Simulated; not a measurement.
## F started in the widest void in zincblende MgS, 65 atoms, charge −1

All numbers come from an electronic-structure code (PAW, plane waves, no spin–orbit coupling) at the single k point (¼, ¼, ¼) without its symmetry partners. The atoms were relaxed with PBEsol in a fixed cell; other functionals are single points on those atoms unless said otherwise. The valence top and gap of the host come from its small cell on a dense mesh, with the band extrema sought between the mesh points, lined up by the mean potential, PBEsol gap 3.32 eV. The charge correction uses an assumed dielectric constant of 8.

Relaxed structure:

```
Mg S F
1.0
    11.30307    0.00000    0.00000
     0.00000   11.30307    0.00000
     0.00000    0.00000   11.30307
Mg S F
32 32 1
Direct
  0.99939 0.99932 0.99954
  0.00265 0.00255 0.50175
  0.00260 0.50145 0.00278
  0.99618 0.50128 0.50151
  0.50154 0.00259 0.00287
  0.50133 0.99609 0.50149
  0.50136 0.50126 0.99633
  0.48459 0.48451 0.48478
  0.24845 0.24837 0.99645
  0.26512 0.26500 0.48489
  0.24831 0.74713 0.00275
  0.24838 0.75338 0.50147
  0.74721 0.24820 0.00275
  0.75347 0.24827 0.50150
  0.75043 0.75039 0.99945
  0.74709 0.74704 0.50166
  0.24845 0.99618 0.24863
  0.24831 0.00249 0.74739
  0.26497 0.48472 0.26515
  0.24834 0.50128 0.75364
  0.74724 0.00250 0.24851
  0.75043 0.99923 0.75062
  0.75350 0.50125 0.24854
  0.74711 0.50142 0.74727
  0.99630 0.24839 0.24863
  0.00258 0.24824 0.74735
  0.00253 0.74716 0.24848
  0.99930 0.75037 0.75061
  0.48469 0.26504 0.26528
  0.50136 0.24827 0.75365
  0.50137 0.75335 0.24851
  0.50145 0.74708 0.74731
  0.12436 0.12426 0.12453
  0.13140 0.13132 0.61882
  0.13132 0.61860 0.13152
  0.12422 0.62550 0.62571
  0.61865 0.13132 0.13159
  0.62555 0.12413 0.62571
  0.62558 0.62546 0.12438
  0.61832 0.61828 0.61853
  0.37494 0.37492 0.11215
  0.37493 0.37486 0.63810
  0.37494 0.87485 0.12233
  0.37487 0.87481 0.62786
  0.87496 0.37484 0.12233
  0.87488 0.37482 0.62787
  0.87494 0.87490 0.12545
  0.87489 0.87483 0.62468
  0.37495 0.11183 0.37513
  0.37494 0.12208 0.87514
  0.37493 0.63776 0.37508
  0.37488 0.62763 0.87505
  0.87498 0.12209 0.37511
  0.87496 0.12522 0.87511
  0.87488 0.62765 0.37506
  0.87490 0.62445 0.87506
  0.11198 0.37491 0.37513
  0.12216 0.37485 0.87512
  0.12215 0.87487 0.37511
  0.12529 0.87488 0.87513
  0.63792 0.37487 0.37510
  0.62772 0.37480 0.87506
  0.62772 0.87479 0.37504
  0.62450 0.87486 0.87508
  0.37490 0.37473 0.37508
```

Chemical potentials μ are those of reference phases of the elements at zero temperature by the same functional (the usual solids, diamond for C, grey Sn, and the molecules H2, N2, O2, F2, Cl2, Br2 and S8).

```
functional  E(defect) − E(host) − Σ nμ + q·E_VBM (eV)  monopole (eV)  alignment (eV)  formation energy at E_F = VBM (eV)  moment (μB)              wall time, shared host
    PBEsol                                      -1.79           0.23           -0.06                               -1.62  0 (no spin)  3.9 s on NVIDIA GB200 (relaxation)
```

Question: How does the monopole term follow by hand for this cubic cell?

Answer: q²·α·e²/(4πε₀)/(2εL) with the Madelung constant α = 2.837 and e²/4πε₀ = 14.40 eV·Å: 1 × 2.837 × 14.40 / (2 × 8 × 11.303) = 0.23 eV.

All elements are taken at their own reference at once; growth conditions shift these energies, within the limits that competing phases set.

One k point and a cell of this size can leave errors of several tenths of an eV in such numbers.
